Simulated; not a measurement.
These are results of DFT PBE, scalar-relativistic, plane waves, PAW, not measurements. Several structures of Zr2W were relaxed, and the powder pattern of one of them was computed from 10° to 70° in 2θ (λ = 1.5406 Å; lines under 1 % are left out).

Cu Kα1 powder pattern (kinematic, no thermal factors).
2θ (°) (relative intensity): 11.78 (100), 23.70 (4), 31.89 (5), 32.32 (6), 34.96 (95), 35.81 (82), 35.87 (78), 36.98 (76), 37.81 (99), 41.21 (49), 43.05 (9), 44.72 (7), 48.49 (9), 49.05 (54), 52.82 (16), 58.52 (24), 61.02 (23), 61.89 (13), 63.37 (29), 63.66 (13), 64.58 (15), 65.84 (14), 65.91 (3), 65.96 (12), 66.65 (2), 67.52 (22), 67.65 (1)

Task: Which structure gives it?
A.

Space group P-6m2 (No. 187). a = 4.957 Å, b = 4.957 Å, c = 2.861 Å, α = 90.00°, β = 90.00°, γ = 120.00°
```
atom  site  symmetry       x       y       z
  Zr    1a      -6m2  0.0000  0.0000  0.0000
  Zr    1d      -6m2  0.3333  0.6667  0.5000
   W    1f      -6m2  0.6667  0.3333  0.5000
```

B.

Space group I4/mcm (No. 140). a = 6.819 Å, b = 6.819 Å, c = 5.549 Å, α = 90.00°, β = 90.00°, γ = 90.00°
```json
{"atom": "Zr", "site": "8h", "symmetry": "m.2m", "x": "0.1667", "y": "0.6667", "z": "0.5000"}
{"atom": "W", "site": "4a", "symmetry": "422", "x": "0.0000", "y": "0.0000", "z": "0.7500"}
```

C.

Space group P6/mmm (No. 191). a = 4.928 Å, b = 4.928 Å, c = 2.809 Å, α = 90.00°, β = 90.00°, γ = 120.00°
```tsv
atom	site	symmetry	x	y	z
Zr	2d	-6m2	0.3333	0.6667	0.5000
W	1a	6/mmm	0.0000	0.0000	0.0000
```

D.

Space group C2/m (No. 12). a = 5.674 Å, b = 2.884 Å, c = 7.591 Å, α = 90.00°, β = 98.69°, γ = 90.00°
```
atom  site  symmetry       x       y       z
  Zr    4i         m  0.8249  0.0000  0.3124
   W    2a       2/m  0.0000  0.0000  0.0000
```

Result: D. Its strongest line, at 2θ = 11.78°, has d = λ/(2 sin θ) = 7.504 Å and is the (0 0 1) reflection of the conventional C2/m cell with a = 5.674 Å, b = 2.884 Å, c = 7.591 Å, β = 98.7°. The others have their strongest lines at 36.2° (A); 41.9° (B); 36.4° (C).

The cells needn't be stable.
